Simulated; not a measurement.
Method: DFT PBE, scalar-relativistic, plane waves, PAW. All cells share a 420 eV cutoff and Γ-centred k meshes spaced at most about 0.3 Å⁻¹ (about 0.25 or finer for metals, 2π included). No spin polarisation.

Each guess is relaxed in cell and atoms at zero pressure, on a coarse mesh first where it starts far from rest and then on a converged one. The steps can't lower the symmetry of the start, but it can rise. Energies are static (0 K, no zero-point motion).

Two unrelaxed guesses for Na2Nb2O:

A.

Space group P4/mmm (No. 123). a = 3.612 Å, b = 3.612 Å, c = 7.781 Å, α = 90.00°, β = 90.00°, γ = 90.00°
```tsv
atom	site	symmetry	x	y	z
Na	1a	4/mmm	0.0000	0.0000	0.0000
Na	1d	4/mmm	0.5000	0.5000	0.5000
Nb	2h	4mm	0.5000	0.5000	0.7504
O	1c	4/mmm	0.5000	0.5000	0.0000
```

B.

Space group P-4m2 (No. 115). a = 3.817 Å, b = 3.817 Å, c = 6.508 Å, α = 90.00°, β = 90.00°, γ = 90.00°
```csv
atom,site,symmetry,x,y,z
Na,2e,2mm.,0.0000,0.0000,0.7781
Nb,2g,2mm.,0.0000,0.5000,0.6754
O,1a,-4m2,0.0000,0.0000,0.0000
```

**Question.** Do they relax into the same structure? If not, which is lower?

**Answer.** No. A ends lower, by 0.54 eV/atom. A: P4/mmm at 20.3 Å³/atom → P4/mmm at 19.1 Å³/atom; B: P-4m2 at 19.0 Å³/atom → P-4m2 at 25.7 Å³/atom. Counting Na or Nb atoms around O (for each partner element, those within 1.25 times its shortest distance or 1.15 times the sum of covalent radii, where it is the nearest in units of that sum or under 1.3), the end of A has O 6 and the end of B has O 2. End of A. Conventional cell: a = 2.999 Å, c = 10.645 Å. Na on its first site is surrounded by 4 O at 2.12 Å, 8 Nb at 2.96 Å and 4 Na at 3.00 Å; Nb has 1 O at 2.06 Å, 4 Na at 2.96 Å, 4 Nb at 3.00 Å and 1 Na at 3.26 Å; around O lie 2 Nb at 2.06 Å and 4 Na at 2.12 Å; 1 more site not described. End of B. Conventional cell: a = 3.405 Å, c = 11.087 Å. Na has 1 O at 2.07 Å, 4 Na at 3.41 Å and 2 Nb at 3.43 Å; Nb is surrounded by 4 Nb at 2.60 Å, 4 Nb at 3.41 Å and 2 Na at 3.43 Å; around O lie 2 Na at 2.07 Å.

Ends held by symmetry can be saddle points. Neither end is the lowest form computed: that has space group P-3m1 (No. 164) and lies 133 meV/atom below the better end. Even the lowest of the cells shown lies +0.05 eV/atom against the elements. A magnetic state wasn't ruled out in cells without spin, among them P4/mmm, P-4m2.

Some types were kept out of the candidates beforehand, so the set may lack a known form.
